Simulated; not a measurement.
The cell of Pr3MgH2 is invented: random cell by space group and Wyckoff sites (Fmm2, No. 42). Lengths were set from tabulated atomic sizes, so they are only a guess.

```
Pr Mg H
1.0
     0.00000    4.22755    5.07581
     3.30362    0.00000    5.07581
     3.30362    4.22755    0.00000
Pr Mg H
3 1 2
Direct
  0.87140 0.87140 0.62860
  0.37140 0.37140 0.12860
  0.11679 0.11679 0.88321
  0.70446 0.70446 0.29554
  0.57658 0.57658 0.92342
  0.07658 0.07658 0.42342
```

The calculation used DFT PBE, scalar-relativistic, plane waves, PAW, and for the lanthanide a 4f-in-core norm-conserving potential. Cutoff 660 eV, Gaussian smearing, Γ-centred meshes. Cell and atoms relax first on a coarse mesh, the cell is then made exact in the group found at 0.06 to 0.08 Å, and last on a converged mesh; the steps can't lower the symmetry of their start. No spin polarisation.

A guess keeps its type if space group and coordination stay and the shape of the cell changes little (axis ratios within about 15 %, angles within 6°); the volume may change.

Question: Does it keep its structure type, or change into something else?

Answer: It doesn't keep its type. The symmetry goes from Fmm2 (No. 42) to I4/mmm (No. 139). The volume per atom shrinks by 9.8 %, from 23.6 to 21.3 Å³. The shortest distance goes from 2.08 Å (Pr–H) to 2.50 Å (Mg–H and Pr–H). Counting neighbours within 15 % of an atom's shortest distance, the start has H 1, Mg 10, Pr 1/4 and the end H 6, Mg 4, Pr 2/4. In detail, at the end Pr on a site of symmetry -4m2 has 2 H at 2.55 Å, 8 Pr at 3.54–3.57 Å and 4 Mg at 3.57 Å; Mg has 4 H at 2.50 Å and 12 Pr at 3.54–3.57 Å; H has 2 Mg at 2.50 Å and 4 Pr at 2.50–2.55 Å; 1 more site not described.

```yaml
crystal:
  lattice:
    - [-2.50343, 2.50343, 5.10306]
    - [2.50343, -2.50343, 5.10306]
    - [2.50343, 2.50343, -5.10306]
  atoms:
    - { symbol: Pr, position: [0.75000, 0.25000, 0.50000] }
    - { symbol: Pr, position: [0.25000, 0.75000, 0.50000] }
    - { symbol: Pr, position: [0.00000, 0.00000, 0.00000] }
    - { symbol: Mg, position: [0.50000, 0.50000, 0.00000] }
    - { symbol: H, position: [0.50000, 0.00000, 0.50000] }
    - { symbol: H, position: [0.00000, 0.50000, 0.50000] }
```

The last run used a 10×10×10 mesh for its 6-atom cell and Gaussian smearing of 0.10 eV. A structure relaxed within its symmetry needn't be a true minimum. Another cell of the same search, in P4/mmm, lies 52 meV/atom lower, so this cell isn't the stable form at this level.

The lanthanide is trivalent by construction, without f bands, f moments or other valences.

In counts of neighbours, a slash parts the counts of unlike sites.

Run times: 3 of the runs behind this (PBE cell relaxation; inputs of 6 atoms) took 64 s to 1.9 min of wall time each, on one thread of Arm Neoverse V2. Launch command: `dft run input.yaml --threads 1 --pin off --max-ram 2816MiB --backend cpu --events-out ev --progress --plain --runs-dir out`. The hosts were shared, and the program was a development build.
